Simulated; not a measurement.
# ZnCd3S4: rattling a relaxed structure

It was reached by relaxing an invented guess, and it needn't be the stable form of this composition.

Computed with an electronic-structure code, DFT PBE, scalar-relativistic, plane waves, PAW. Cutoff 420 eV; k points 8×8×8 on the computed 8-atom cell (Γ-centred); Gaussian smearing, width 0.02 eV; no spin polarisation.

The cell below (8 atoms, space group I-42m (No. 121)) is relaxed within its symmetry.

```
CELL_PARAMETERS angstrom
-2.90258 2.90258 5.79236
2.90258 -2.90258 5.79236
2.90258 2.90258 -5.79236
ATOMIC_POSITIONS crystal
Zn 0.50000 0.50000 0.00000
Cd 0.75000 0.25000 0.50000
Cd 0.25000 0.75000 0.50000
Cd 0.00000 0.00000 0.00000
S 0.38335 0.85382 0.00000
S 0.85382 0.38335 0.00000
S 0.61665 0.61665 0.47047
S 0.14618 0.14618 0.52953
```

For the test it was strained at random (σ = 1.5 % a component), the atoms were moved at random (σ = 0.10 Å), and all was relaxed again on a coarse 4×4×4 mesh (in the run’s order of axes) with 0.10 eV smearing, with no symmetry imposed.

**Question.** Is the structure stable against such a distortion?

**Answer.** It returns, within 1 meV/atom of the unmoved cell on that mesh and with the same symmetry when read at 0.1 Å (P1 at 0.01 Å, so small strains and shifts remain). No instability shows in this cell; modes of other wave vectors, which need another repeat, aren't tested.

Wall-clock times with 8 atoms in the input, where recorded: PBE single point, 7.9 s; PBE cell relaxation (2 runs), 2 min each. They ran on one thread of Intel Xeon Platinum 8488C (Sapphire Rapids). The times give a sense of scale, and aren't a controlled comparison. The hosts were shared, so the times are rough. The program was a development build.
